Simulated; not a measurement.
# TlI: the cost of one run

Method: DFT, plane waves, PAW, no spin polarisation.

## 1. Starting point

The cell holds 2 atoms (ITl): a = 5.577 Å, b = 5.577 Å, c = 5.577 Å, α = 60.00°, β = 60.00°, γ = 60.00°.

Structure file:

```cif
data_structure
_symmetry_space_group_name_H-M 'P 1'
_symmetry_Int_Tables_number 1
_cell_length_a 5.5768
_cell_length_b 5.5768
_cell_length_c 5.5768
_cell_angle_alpha 60.000
_cell_angle_beta 60.000
_cell_angle_gamma 60.000
_cell_volume 122.64
loop_
_atom_site_label
_atom_site_type_symbol
_atom_site_fract_x
_atom_site_fract_y
_atom_site_fract_z
_atom_site_occupancy
Tl1 Tl 0.00000 0.00000 0.00000 1
I1 I 0.25000 0.25000 0.25000 1
```

## 2. Run 1: r2SCAN

Contents of input.yaml:

```yaml
crystal:
  lattice:
    - [0.0, 3.943397833, 3.943397833]
    - [3.943397833, 0.0, 3.943397833]
    - [3.943397833, 3.943397833, 0.0]
  atoms:
    - { symbol: Tl, position: [0.0, 0.0, 0.0] }
    - { symbol: I, position: [0.25, 0.25, 0.25] }
kpoints:
  mp_grid: { grid: [4, 4, 4] }
hamiltonian:
  xc: r2scan
  pseudopotentials: { paw: { folder: soft_1 } }
scf:
  occupations: { method: fermi_dirac, width: 0.069 }
md:
  ensemble: nvt_nose_hoover
  temperature: 800
  timestep: 1.5
  n_steps: 40
  initial_velocities: maxwell_boltzmann
  seed: 9136
```

Run with:

```sh
> dft run input.yaml --threads 4 --pin off --max-ram 3686MiB --backend cpu --events-out ev --progress --plain --runs-dir out
```

What time and memory should one allow on 4 threads of Arm Neoverse N1, shared host?

About 3.5 min, with a peak of 0.82 GiB.
